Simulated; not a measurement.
Theory: DFT PBE, scalar-relativistic, plane waves, PAW. Cutoff 420 eV, Γ-centred meshes of about 0.25 Å⁻¹ or finer for metals and 0.3 Å⁻¹ for insulators (2π included), Gaussian smearing. No spin polarisation.

Temperature and zero-point effects are left out.

Two forms of Be₂Cd₄Te were relaxed alike.

A.

Space group I4/mmm (No. 139). a = 4.673 Å, b = 4.673 Å, c = 18.085 Å, α = 90.00°, β = 90.00°, γ = 90.00°
```json
{"atom": "Be", "site": "4e", "symmetry": "4mm", "x": "0.0000", "y": "0.0000", "z": "0.1267"}
{"atom": "Cd", "site": "8g", "symmetry": "2mm.", "x": "0.5000", "y": "0.0000", "z": "0.1645"}
{"atom": "Te", "site": "2a", "symmetry": "4/mmm", "x": "0.0000", "y": "0.0000", "z": "0.0000"}
```

B.

Space group P-6m2 (No. 187). a = 4.316 Å, b = 4.316 Å, c = 10.578 Å, α = 90.00°, β = 90.00°, γ = 120.00°
```tsv
atom	site	symmetry	x	y	z
Be	2i	3m.	0.6667	0.3333	0.5978
Cd	2g	3m.	0.0000	0.0000	0.3590
Cd	2i	3m.	0.6667	0.3333	0.8309
Te	1a	-6m2	0.0000	0.0000	0.0000
```

Question: Which would you expect to be lower, and how large is the difference?

Answer: B is lower, by 24 meV/atom. A has space group I4/mmm (No. 139), 28.2 Å³/atom and no gap on its mesh; B has space group P-6m2 (No. 187), 24.4 Å³/atom and no gap. Counting Be or Cd atoms around Te (for each partner element, those within 1.25 times its shortest distance or 1.15 times the sum of covalent radii, where it is the nearest in units of that sum or under 1.3; a plus sign parts groups by distance over the sum of covalent radii), A has Te 2 and B has Te 6+2. The denser one is the lower, and pressure would at first widen the difference. Even the lower one lies +0.31 eV/atom against the reference forms of the elements (uncorrected), so neither is stable at this level. In A, Be is surrounded by 1 Te at 2.29 Å and 4 Cd at 2.43 Å; Cd has 2 Be at 2.43 Å and 1 Cd at 3.09 Å; around Te lie 2 Be at 2.29 Å. In B, Be is surrounded by 1 Be at 2.07 Å and 4 Cd at 2.47–2.53 Å; Cd on its first site is surrounded by 3 Be at 2.53 Å and 1 Cd at 2.98 Å; around Te lie 6 Cd at 3.07 Å and 2 Cd at 3.80 Å; 1 more site not described. Both come from trial cells of a structure search, whose lowest cell (P-1, 21.8 Å³/atom) lies 124 meV/atom below the lower of the two.

For metals, differences of a few meV/atom aren't resolved. These runs have no spin–orbit coupling, which can matter for Te. Cells relaxed within their symmetry can be saddle points. Some structure types and database cells were kept out of the candidates from the start, so a known form may be missing.

Time and hardware: 3 of the runs behind this (PBE cell relaxation; inputs of 7 atoms) needed 4.2 to 5.9 min of wall time each, on 1 to 4 threads of Intel Xeon at 2.7 GHz. Launch command of the longest: `dft run input.yaml --threads 4 --pin off --max-ram 10240MiB --backend cpu --events-out ev --progress --plain --runs-dir out`. The hosts were shared with other jobs. The program was a development build.
